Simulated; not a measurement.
Theory: DFT PBE, scalar-relativistic, plane waves, PAW. Settings: cutoff 420 eV, Γ-centred meshes spaced at most about 0.3 Å⁻¹, and about 0.25 Å⁻¹ or finer for metals (2π included), Gaussian smearing. No spin polarisation.

Each guess is relaxed in cell and atoms at zero pressure, on a coarse mesh first where it starts far from rest and then on a converged one. The steps can't lower the symmetry of the start, but it can rise. Energies are static (0 K, no zero-point motion).

Two unrelaxed guesses for Sn3PbS4:

A.

```
Sn Pb S
1.0
     4.57178    0.00000    0.00000
     0.00000    3.99087    0.00000
     0.00000    0.00000   11.48996
Sn Pb S
3 1 4
Direct
  0.86954 0.50000 0.62163
  0.13046 0.00000 0.37837
  0.36954 0.00000 0.87837
  0.63046 0.50000 0.12163
  0.51060 0.50000 0.34750
  0.48940 0.00000 0.65250
  0.01060 0.00000 0.15250
  0.98940 0.50000 0.84750
```

B.

```
Sn Pb S
1.0
     5.94051    0.00000    0.00000
     0.00000    5.94051    0.00000
     0.00000    0.00000    5.94051
Sn Pb S
3 1 4
Direct
  0.00000 0.50000 0.50000
  0.50000 0.50000 0.00000
  0.50000 0.00000 0.50000
  0.00000 0.00000 0.00000
  0.50000 0.00000 0.00000
  0.00000 0.00000 0.50000
  0.50000 0.50000 0.50000
  0.00000 0.50000 0.00000
```

Question: Do they relax into the same structure? If not, which is lower?

Answer: No. A ends lower, by 30 meV/atom. A: Pm at 26.2 Å³/atom → Pm at 26.1 Å³/atom; B: Pm-3m at 26.2 Å³/atom → Pm-3m at 25.6 Å³/atom. Counting S atoms around Pb and Sn (those within 1.25 times the shortest such distance or 1.15 times the sum of covalent radii, 1.27 where that leaves under three; a plus sign parts nearer from farther groups; the shortest distance is added where it exceeds 1.18 times the sum of covalent radii; a slash parts the counts of unlike sites), the end of A has Sn 3/3+3, Pb 3+2 and the end of B has Sn 6 from 2.9 Å, Pb 6. End of A. Conventional cell: a = 4.407 Å, b = 4.075 Å, c = 11.621 Å, β = 90.6°. Around Sn on its first site lie 3 S at 2.70 Å and 3 S at 3.36–3.37 Å; around Pb lie 3 S at 2.77–2.82 Å and 2 S at 3.24 Å; S on its first site has 2 Sn at 2.69 Å and 1 Pb at 2.77 Å; 5 more sites not described. End of B. Conventional cell: a = 5.895 Å. Sn is surrounded by 6 S at 2.95 Å; Pb has 6 S at 2.95 Å; around S on a site of symmetry 4/mmm lie 2 Pb at 2.95 Å and 4 Sn at 2.95 Å; 1 more site not described.

Cells without such a test can be saddle points. Shaken at random and relaxed again, the end of B falls into a cell with space group P1 (No. 1), 30 meV/atom lower, so it is a saddle point or a shallow minimum. Weakly bound directions are ill-defined at this level, which has no dispersion term (Pm), and this can change margins and order among such cells. Spin–orbit coupling, which can matter for Pb, is left out.
